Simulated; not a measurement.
**Te$_{2}$Mo: one input, then a changed one**

The structure comes from a relaxation in the same program, started in the CdI2 type, and has space group P-3m1. Whether it is a known phase or the ground state wasn't checked.

First run: DFT, PBE, all-electron PAW with datasets made for the crystal, scalar-relativistic.

Command: `dft run input.yaml --threads 1 --pin off --max-ram 3072MiB --backend cpu --events-out ev --progress --plain --runs-dir out` The run took 41 s on 1 thread of Intel(R) Xeon(R) Platinum 8488C (Sapphire Rapids) (shared host).

```yaml
crystal:
  lattice:
    - [3.509081579, 0.0, 0.0]
    - [-1.7545407895, 3.0389537914, 0.0]
    - [0.0, 0.0, 7.9013555158]
  atoms:
    - { symbol: Mo, position: [0.0, 0.0, 0.0] }
    - { symbol: Te, position: [0.3333333333, 0.6666666667, 0.235388426] }
    - { symbol: Te, position: [0.6666666667, 0.3333333333, 0.764611574] }
kpoints:
  mp_grid: { grid: [12, 12, 7] }
  band_path:
    path:
      - [0.0, 0.0, 0.0]
      - [0.5, 0.0, 0.0]
      - [0.3333333333, 0.3333333333, 0.0]
      - [0.0, 0.0, 0.0]
      - [0.0, 0.0, 0.5]
      - [0.5, 0.0, 0.5]
      - [0.3333333333, 0.3333333333, 0.5]
      - [0.0, 0.0, 0.5]
      - [0.5, 0.0, 0.5]
    npoints: 8
scf:
  occupations: { method: fermi_dirac, width: 0.05 }
hamiltonian:
  xc: pbe
  pseudopotentials: { kind: all_electron, datasets: crystal }
output:
  forces: true
  stress: true
  eigenvalues: true
  efg: { contact_densities: true }
```

Result: converged; pressure 0.02 GPa; no gap on the k mesh; 9 SCF iterations.

Spin–orbit coupling is left out, though it moves levels of the heavy atoms by tenths of an eV or more.

The input is then changed:

```diff
@@ -9,5 +9,5 @@
     - { symbol: Te, position: [0.6666666667, 0.3333333333, 0.764611574] }
 kpoints:
-  mp_grid: { grid: [12, 12, 7] }
+  mp_grid: { grid: [10, 10, 6] }
   band_path:
     path:
@@ -32,3 +32,5 @@
   eigenvalues: true
   efg: { contact_densities: true }
+basis:
+  xc_grid: 1
```

**Question.** Predict the outcome of the changed run.

**Answer.** It converged; energy at zero smearing -0.2 meV/atom from the first run; pressure 0.03 GPa; largest force 0.009 eV/Å; no gap on the k mesh; 9 SCF iterations.

The results part of its log:

```
SCF 1 converged in 9 iterations: F = -479946.875527 eV  dr2 = 1.53e-8
  Residual-converged pass: ⟨swp⟩=3.5  Hψ=5246  notcnv=0  max |occ|·‖R‖ = 6.4e-6 eV (tolerance 6.5e-6 eV)  dr2=1.79e-8  dr2_onsite=7.42e-9  max |Δocc| = 1.6e-9
  greatest PAW one-centre occupation: 0.997 electrons in one spin orbital (limit 2), on the Te atom at site 2 (counted from 0), in its partial waves of l = 2
NSCF: frozen V_eff on 65 k-points
SCF converged after 9 iterations
Free energy (F): -479946.875527 eV
Harris-Foulkes:  -479946.875527 eV  (|F-HF|=9.66e-9)
Internal energy: -479946.866656 eV  (E = F + TS)
E sigma→0 (E₀):  -479946.871092 eV
Entropy (-TS):   -0.008871 eV (-2.957 meV/atom)
Past the cutoff: the bands carry plane waves up to 1.75 times it, of which those up to 1.5 times it add -0.000468 eV an atom, each by itself; the spheres take 0.000632 eV an atom off the energy for waves past 1.75 times it
By the cutoff:   a pressure is off by up to 0.008 GPa (1.2 times the spheres' own share and the shells' term, over an atom's volume, and 0.004 GPa: a bound that held against runs at twice the plane waves)
Past the cutoffs: a stress includes 0.0019 GPa for waves and charges beyond them, in addition to the slope of what the spheres take
In the spheres:  the bands' charges fall short by 1.5e-6 e at most (sound up to 1e-3)
Fermi energy:    13.158751 eV
--- Per-component energies (eV) ---
  The terms above E_closure are by the made datasets' own strengths, without shells solved beside the bands.
--- Forces (eV/Å), atoms counted from 1 ---
  atom   1  Mo    -0.00000000    -0.00000000     0.00000000
  atom   2  Te     0.00000000     0.00000000     0.00947962
  atom   3  Te    -0.00000000    -0.00000000    -0.00947962
  max |Σ_I F_I| component: 2.63e-31 eV/Å
--- Stress (GPa, compression-positive) ---
       -0.003579       0.000000       0.000000
        0.000000      -0.003579       0.000000
        0.000000       0.000000       0.100762
  P = ⅓ Tr σ = 0.0312 GPa (0.312 kbar)
--- PAW observables at the nuclei: V_zz in 10²¹ V/m², potentials from the cell's mean, atoms counted from 1 ---
  atom   1  Mo V_zz =    -6.838432   η = 0.0000   by run symmetry: allowed
            electrostatic potential = -6352.158905 V   contact ρ = 595295.354514 e/Å³
  atom   2  Te V_zz =   -23.806875   η = 0.0000   by run symmetry: allowed
            electrostatic potential = -8649.599911 V   contact ρ = 1468583.082266 e/Å³
  atom   3  Te V_zz =   -23.806875   η = 0.0000   by run symmetry: allowed
            electrostatic potential = -8649.599911 V   contact ρ = 1468583.082266 e/Å³
--- Band table (eV; the first three rows and the last of 72) ---
  k-point 0: bands = ["-48.2247", "-24.0952", "-24.0952", "-24.0872", "-24.0872", "-24.0279", "-24.0279", "-24.0222", "-24.0222", "-24.0040", "-24.0027", "-22.3327", "-22.2509", "-22.2509", "-0.1444", "0.7204", "7.2958", "10.6939", "10.6939", "11.0474", "11.5865", "12.3706", "12.3706", "14.5372", "14.5372", "16.6222"]
  k-point 1: bands = ["-48.2247", "-24.0952", "-24.0952", "-24.0872", "-24.0872", "-24.0279", "-24.0279", "-24.0222", "-24.0222", "-24.0040", "-24.0027", "-22.3327", "-22.2509", "-22.2509", "-0.1272", "0.6934", "7.3964", "10.6433", "10.6947", "10.6947", "11.8425", "12.3704", "12.3704", "14.5276", "14.5276", "16.6391"]
  k-point 2: bands = ["-48.2247", "-24.0952", "-24.0952", "-24.0872", "-24.0872", "-24.0279", "-24.0279", "-24.0222", "-24.0222", "-24.0039", "-24.0028", "-22.3327", "-22.2510", "-22.2510", "-0.0893", "0.6360", "7.6335", "10.0810", "10.6963", "10.6963", "12.0764", "12.3702", "12.3702", "14.5090", "14.5090", "16.6728"]
  k-point 71: bands = ["-48.2143", "-24.0965", "-24.0778", "-24.0761", "-24.0735", "-24.0414", "-24.0362", "-24.0362", "-24.0261", "-23.9929", "-23.9919", "-22.3541", "-22.3272", "-22.2659", "2.2418", "2.3067", "7.8666", "8.2871", "8.7389", "9.3915", "10.0434", "10.1316", "13.0261", "13.2299", "13.8876", "15.2283"]
```
